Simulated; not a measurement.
# Ag, simple cubic: geometry optimisation

The calculation used DFT, revPBE, plane waves (420 eV) with PAW, scalar-relativistic. The PAW files were generated under PBE, with cores re-solved for the functional.

k-point mesh 12×12×12, Fermi-Dirac smearing 0.1 eV, no spin polarisation. Cell and atoms relax.

Starting structure:

```
CELL_PARAMETERS angstrom
2.64104 0.00000 0.00000
0.00000 2.64104 0.00000
0.00000 0.00000 2.64104
ATOMIC_POSITIONS crystal
Ag 0.00000 0.00000 0.00000
```

What cell does the relaxation end in?

Pm-3m with a = 2.786 Å; 21.62 Å³ per atom against 18.42 at the start (17.4 %).

How much energy does the relaxation gain?

119.1 meV per atom.

The revPBE relaxation behind this took 4 s on 2 threads (processor not recorded). The program was a development build.
